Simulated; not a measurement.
Input

```yaml
crystal:
  lattice:
    - [2.3283262107, 0.0, 0.0]
    - [0.0, 2.3283262107, 0.0]
    - [0.0, 0.0, 2.3283262107]
  atoms:
    - { symbol: Ni, position: [0.0, 0.0, 0.0], spin: 0.575, spin_axis: [0, 0, 1] }
hamiltonian:
  xc: pbe
  pseudopotentials:
    kind: paw_fr
    paw:
      Ni: "pseudopotentials/Ni.paw"
basis:
  ecutwfc: 420
  fft_grid_basis: typed
kpoints:
  mp_grid: { grid: [13, 13, 13], shift: [0, 0, 0] }
magnetization:
  noncollinear: true
  spin_orbit: true
scf:
  occupations: { method: fermi_dirac, width: 0.05 }
```

and its output:

```
Engine: dft, x86_64-unknown-linux-gnu
Pseudopotentials: kind: paw_fr
Pseudopotential: Ni, paw_fr, valence charge 18, recommended cutoff 420 eV (normal) 
Functional definition: PBE
  parameter kappa = 0.804
  parameter beta = 0.06672455060314922
  exchange = pbe_x(kappa = kappa, mu = beta*pi^2/3)
  correlation = pbe_c(beta = beta)
Crystal: 1 atoms, lattice volume = 12.622 Å³
Basis set: ecut = 420 eV, 251 PW (Γ)
Bands: 26, of which v1, the nominal top of the filled ones, is band 18 counted from 1 (17 counted from 0)
Symmetry: 8 space group operations + 8 with time reversal
Magnetic group: BNS 123.345 (UNI 1005), of the structure as read, at distance tolerance 2.3e-5 Å
k-points: 196 of 2197 (time reversal used)
Projection manifold: j_resolved (fully-relativistic pseudo-atomic orbitals)
Non-local potential: Ni, projectors of the file, l = 0: 3, l = 1: 4, l = 2: 6, l = 3: 2
PAW form: soft (Blöchl's): semilocal exchange-correlation on the pseudo side does not see the compensation charge
PAW one-centre angular grid: Ni, 590 points (default); XC on 64 Gauss nodes
Initial density: superposition of atomic densities (chi_scale 0.1, normalization cell)
Starting moments: Σ|m| = 0.575 μB on 1 of 1 site
Initial wavefunctions: pseudopotential atomic-orbital guess
Functional: x = pbe(κ = 0.804, μ = 0.2195149727645171), c = pbe(β = 0.06672455060314922)
SCF iter   1: F=—  HF=-5839.416660 eV  |F-HF|=—  |Δ(HF+E_count)|=         —  Δρ=9.39e-2  dr2=6.66e-1  dr2_m=2.17e-3  ethr=3.10e-3  |M|=5.10e-1 ∫|m|=5.12e-1 μB  |m|>n=0.0e0 m-floor=0.0e0 τ_xc=0.0e0 mc-row=0.0e0  β_m=0.30  ⟨swp⟩=6.6  Hψ=25956  notcnv=0  defer=30
SCF iter   2: F=—  HF=-5839.350921 eV  |F-HF|=—  |Δ(HF+E_count)|=   6.57e-2  Δρ=2.47e-2  dr2=5.56e-2  dr2_m=3.67e-3  ethr=3.10e-3  |M|=5.23e-1 ∫|m|=5.33e-1 μB  |m|>n=0.0e0 m-floor=0.0e0 τ_xc=2.4e-5 mc-row=0.0e0  β_m=1.00  ⟨swp⟩=2.8  Hψ=8859  notcnv=0  defer=517
SCF iter   3: F=—  HF=-5839.340322 eV  |F-HF|=—  |Δ(HF+E_count)|=   1.06e-2  Δρ=1.51e-2  dr2=2.28e-2  dr2_m=6.97e-4  ethr=3.09e-4  |M|=5.23e-1 ∫|m|=5.48e-1 μB  |m|>n=0.0e0 m-floor=0.0e0 τ_xc=4.2e-5 mc-row=0.0e0  β_m=1.00  ⟨swp⟩=2.0  Hψ=5439  notcnv=0  defer=517
SCF iter   4: F=—  HF=-5839.327643 eV  |F-HF|=—  |Δ(HF+E_count)|=   1.27e-2  Δρ=4.98e-3  dr2=6.58e-4  dr2_m=7.19e-4  ethr=1.27e-4  |M|=5.37e-1 ∫|m|=5.64e-1 μB  |m|>n=0.0e0 m-floor=0.0e0 τ_xc=5.9e-5 mc-row=0.0e0  β_m=1.00  ⟨swp⟩=2.1  Hψ=6495  notcnv=0  defer=517
SCF iter   5: F=—  HF=-5839.329454 eV  |F-HF|=—  |Δ(HF+E_count)|=   1.81e-3  Δρ=3.61e-3  dr2=6.88e-4  dr2_m=2.04e-4  ethr=3.66e-6  |M|=5.44e-1 ∫|m|=5.73e-1 μB  |m|>n=0.0e0 m-floor=0.0e0 τ_xc=7.7e-5 mc-row=0.0e0  β_m=1.00  ⟨swp⟩=2.0  Hψ=7374  notcnv=0  defer=516
SCF iter   6: F=—  HF=-5839.331306 eV  |F-HF|=—  |Δ(HF+E_count)|=   1.85e-3  Δρ=2.04e-3  dr2=8.00e-5  dr2_m=1.21e-4  ethr=3.66e-6  |M|=5.50e-1 ∫|m|=5.80e-1 μB  |m|>n=0.0e0 m-floor=0.0e0 τ_xc=8.9e-5 mc-row=0.0e0  β_m=1.00  ⟨swp⟩=2.0  Hψ=7327  notcnv=0  defer=516
SCF iter   7: F=—  HF=-5839.331887 eV  |F-HF|=—  |Δ(HF+E_count)|=   5.81e-4  Δρ=1.82e-3  dr2=6.29e-5  dr2_m=9.63e-5  ethr=4.44e-7  |M|=5.56e-1 ∫|m|=5.86e-1 μB  |m|>n=0.0e0 m-floor=0.0e0 τ_xc=9.8e-5 mc-row=0.0e0  β_m=0.30  ⟨swp⟩=2.2  Hψ=7509  notcnv=0  defer=516
Mixer restart at iter 7: flushing history
spin-set hold released at iteration 7 (site moments contracting): the magnetisation degrees of freedom join the quasi-Newton model from the next iteration; the mixer history was flushed
SCF iter   8: F=—  HF=-5839.332497 eV  |F-HF|=—  |Δ(HF+E_count)|=   6.10e-4  Δρ=2.70e-3  dr2=7.32e-6  dr2_m=2.11e-4  ethr=3.50e-7  |M|=5.60e-1 ∫|m|=5.91e-1 μB  |m|>n=0.0e0 m-floor=0.0e0 τ_xc=1.0e-4 mc-row=0.0e0  β_m=0.60  ⟨swp⟩=2.1  Hψ=7789  notcnv=0  defer=516
SCF iter   9: F=—  HF=-5839.333411 eV  |F-HF|=—  |Δ(HF+E_count)|=   9.14e-4  Δρ=4.00e-3  dr2=8.53e-4  dr2_m=4.62e-4  ethr=4.07e-8  |M|=5.75e-1 ∫|m|=6.09e-1 μB  |m|>n=0.0e0 m-floor=0.0e0 τ_xc=1.1e-4 mc-row=0.0e0  β_m=0.73  ⟨swp⟩=3.1  Hψ=11173  notcnv=0  defer=516
SCF iter  10: F=—  HF=-5839.333593 eV  |F-HF|=—  |Δ(HF+E_count)|=   1.82e-4  Δρ=4.22e-3  dr2=1.25e-3  dr2_m=8.68e-5  ethr=4.07e-8  |M|=5.85e-1 ∫|m|=6.21e-1 μB  |m|>n=0.0e0 m-floor=0.0e0 τ_xc=1.2e-4 mc-row=0.0e0  β_m=0.74  ⟨swp⟩=3.2  Hψ=12137  notcnv=0  defer=517
SCF iter  11: F=—  HF=-5839.333432 eV  |F-HF|=—  |Δ(HF+E_count)|=   1.61e-4  Δρ=1.89e-3  dr2=2.50e-4  dr2_m=1.90e-5  ethr=4.07e-8  |M|=5.89e-1 ∫|m|=6.26e-1 μB  |m|>n=0.0e0 m-floor=0.0e0 τ_xc=1.2e-4 mc-row=0.0e0  β_m=0.87  ⟨swp⟩=2.6  Hψ=8873  notcnv=0  defer=517
SCF iter  12: F=—  HF=-5839.333393 eV  |F-HF|=—  |Δ(HF+E_count)|=   3.96e-5  Δρ=3.65e-4  dr2=9.42e-6  dr2_m=7.39e-7  ethr=4.07e-8  |M|=5.92e-1 ∫|m|=6.29e-1 μB  |m|>n=0.0e0 m-floor=0.0e0 τ_xc=1.2e-4 mc-row=0.0e0  β_m=0.94  ⟨swp⟩=2.1  Hψ=8175  notcnv=0  defer=517
SCF iter  13: F=—  HF=-5839.333391 eV  |F-HF|=—  |Δ(HF+E_count)|=   1.45e-6  Δρ=4.99e-5  dr2=1.73e-7  dr2_m=8.56e-9  ethr=4.07e-8  |M|=5.93e-1 ∫|m|=6.30e-1 μB  |m|>n=0.0e0 m-floor=0.0e0 τ_xc=1.2e-4 mc-row=0.0e0  β_m=0.95  ⟨swp⟩=2.0  Hψ=6099  notcnv=0  defer=517
SCF iter  14: F=-5839.333391 eV  HF=-5839.333391 eV  |F-HF|=9.74e-10  |Δ(HF+E_count)|=   2.78e-8  Δρ=3.82e-6  dr2=1.10e-9  dr2_m=3.04e-11  ethr=5.56e-10  |M|=5.93e-1 ∫|m|=6.30e-1 μB  |m|>n=0.0e0 m-floor=0.0e0 τ_xc=1.2e-4 mc-row=0.0e0  ⟨swp⟩=3.0  Hψ=11778  notcnv=0
SCF 1 converged in 14 iterations: F = -5839.333391 eV  dr2 = 1.10e-9
SCF converged after 14 iterations
Magnetization: |M| = 0.5926 μB,  M = (+0.0000, +0.0000, +0.5926) μB
Absolute magnetization: 0.6298 μB (∫|m|, with the PAW one-centre terms)
  site 0: m = (+0.0000, +0.0000, +0.6086) μB, |m| = 0.6086 μB  (R = 0.96 Å)
Free energy (F): -5839.333391 eV
Harris-Foulkes:  -5839.333391 eV  (|F-HF|=9.74e-10)
Internal energy: -5839.318545 eV  (E = F + TS)
E sigma→0 (E₀):  -5839.325968 eV
Entropy (-TS):   -0.014847 eV (-14.847 meV/atom)
Fermi energy:    15.021447 eV
--- Per-component energies (eV) ---
  E_band       = -336.487004
  E_kinetic    = 282.252360
  E_local      = -3783.023027  (includes V_loc(G=0)·N_el)
  E_nonlocal   = 638.647538
  E_hartree    = 1581.846666
  E_xc         = -83.790290
  E_vxc        = -107.973752  (∫ρ·V_xc dr)
  E_paw        = -1632.573124  (= ΣΔE_a)
  E_vpaw       = -530.081377  (= ΣTr[D̂ρ^β])
  E_aug_tail   = 0.000582  (compensation charges beyond the density's cutoff)
  E_ewald      = -2842.679250
  E_smearing   = -0.014847  (= −TS)
  E_closure    = 0.000000  (closes the sum)
  Σ components = -5839.333391   (vs F -5839.333391, Δ=0.00e0)
```

Command:

```sh
dft run input.yaml --threads 1 --pin off --max-ram 3584MiB --backend cpu --events-out ev --progress --plain --runs-dir out
```

On 1 thread of Intel(R) Xeon(R) Platinum 8259CL CPU @ 2.50GHz (Skylake/Cascade Lake) (shared host) this took about 35 s of wall time and 30 s of CPU time.
